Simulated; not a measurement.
# RuAs₂ (CdI2-type structure)

The computed numbers are results of PBE, scalar-relativistic (no spin polarisation) in a plane-wave PAW code at 420 eV, Γ-centred 12×12×6 mesh, 0.05 eV Gaussian smearing; PAW files: the program's generated set soft_2.

```yaml
crystal:
  lattice:
    - [3.26045, 0.00000, 0.00000]
    - [-1.63022, 2.82363, 0.00000]
    - [0.00000, 0.00000, 5.56803]
  atoms:
    - { symbol: Ru, position: [0.00000, 0.00000, 0.00000] }
    - { symbol: As, position: [0.33333, 0.66667, 0.30170] }
    - { symbol: As, position: [0.66667, 0.33333, 0.69830] }
```

This is a trial structure; measured cells of the compound in the Crystallography Open Database are in space group Pnnm.

The run above is the reference. The same cell was run again with other input settings; several of them aren't fit for production, so the rows show the settings' effect and aren't properties of the material.

| keys changed | outcome | ΔE (meV/atom) | P (GPa) | gap on the mesh (eV) | cell moment (μB) | largest force component (eV/Å) | SCF iterations | rough core-seconds | new warnings |
| --- | --- | --- | --- | --- | --- | --- | --- | --- | --- |
| none (reference) | converged | 0.0 | 0.0 | metal | – | 0.000 | – | – | – |
| hamiltonian.pseudopotentials: {"kind": "nc", "accuracy": "standard"}; basis.xc_grid: 4 | converged | – | -7.9 | metal | – | 1.579 | 11 | 8 | cutoff below recommended |
| scf.eigensolver.kind: "davidson" | converged | 0.0 | 0.0 | metal | – | 0.000 | 7 | 9 | – |
| scf.initial_density.chi_scale: 0.3 | converged | 0.0 | 0.0 | metal | – | 0.000 | 9 | 9 | – |

These changes also left energy (to 0.1 meV/atom), pressure, gap, moment and forces as in the reference: scf.mixing.preconditioner: "none".

ΔE is the energy with the smearing extrapolated to zero. It is left out where the change alters the Hamiltonian or the spin treatment. The varied runs start from atomic densities (corrected by the program's trained start where that serves), with the default search for lower states unless a row changes it.

Task: What happens with these changes: hamiltonian.hubbard: {"sites": [{"species": "Ru", "l": "d", "u_eff": 5.0}], "double_counting": "fll"}?

Result: outcome converged, P (GPa) -2.2, gap on the mesh (eV) metal, largest force component (eV/Å) 0.058, SCF iterations 10, rough core-seconds 11, new warnings filled band counts differ across k points.

Task: What happens with these changes: basis.ecutwfc: 420 → "350 eV"?

Result: outcome converged, ΔE (meV/atom) 5.9, P (GPa) 0.0, gap on the mesh (eV) metal, largest force component (eV/Å) 0.007, SCF iterations 7, rough core-seconds 4, new warnings cutoff below recommended.

Changing scf.eigensolver.kind only steers the path to self-consistency, so the energy stays within 0.5 meV/atom.

Changing scf.initial_density.chi_scale only steers the path to self-consistency, so the energy stays within 0.5 meV/atom.

Changing scf.mixing.preconditioner only steers the path to self-consistency, so the energy stays within 0.5 meV/atom.

Other pseudopotential files need their own cutoff; where it is too low, pressure and moments show the cutoff and not the files.

2 further runs (cut off, refused for memory, with changed atoms or starts, or in doubt) are left out.

Hardware used for the timed runs behind this: 2 threads of Arm Neoverse V2. The hosts were shared with other jobs. The program was a development build.
